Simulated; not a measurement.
The calculation used DFT PBE, scalar-relativistic, plane waves, PAW. Cutoff 420 eV, Γ-centred meshes of about 0.25 Å⁻¹ or finer for metals and 0.3 Å⁻¹ for insulators (2π included), Gaussian smearing. No spin polarisation.

A search over trial structures of SnBi5O2 gave this relaxed cell.

```
Sn Bi O
1.0
     2.92149   -1.68674    0.00000
     2.92149    1.68674    0.00000
    -2.05135    0.00000   21.59276
Sn Bi O
1 5 2
Direct
  0.50000 0.50000 0.50000
  0.10452 0.10452 0.30263
  0.89548 0.89548 0.69737
  0.05331 0.05331 0.15651
  0.00000 0.00000 0.00000
  0.94669 0.94669 0.84349
  0.15077 0.15077 0.45470
  0.84923 0.84923 0.54530
```

Question: Is it a true minimum?

Answer: As far as tested, yes. The phonons at Γ show no imaginary mode. (Phonon run: 10×10×2 k mesh, Gaussian smearing of 0.10 eV.) After random moves of the atoms it relaxes back. Other q points weren't tested. The optical modes at Γ run from 9 to 406 cm⁻¹. Around Sn lie 6 O at 2.18 Å and 6 Sn at 3.37 Å; Bi on a site of symmetry m has 1 Bi at 3.16 Å, 1 O at 3.28 Å and 6 Bi at 3.37 Å; around Bi on a second site of symmetry m lie 1 Bi at 3.16 Å and 7 Bi at 3.37–3.38 Å; O has 3 Sn at 2.18 Å, 3 O at 2.76 Å and 1 Bi at 3.28 Å; 1 more site not described.

Spin–orbit coupling, which can matter for Bi, is left out. An odd number of electrons in the primitive cell allows no gap without spin; a larger cell or a magnetic state could open one. Phonons of metals hang on the k mesh and the smearing.

Wall times, where recorded: PBE cell relaxation (8 atoms), 3.5 min on one thread; PBE phonon run, 6.6 min on 3 threads. They ran on AMD EPYC 9R45 (Zen 5). Launch command of the longer: `dft run input.yaml --threads 3 --pin off --max-ram 7680MiB --backend cpu --events-out ev --progress --plain --runs-dir out`. This isn't a like-for-like benchmark. The hosts were shared, so the times are rough. The program was a development build.
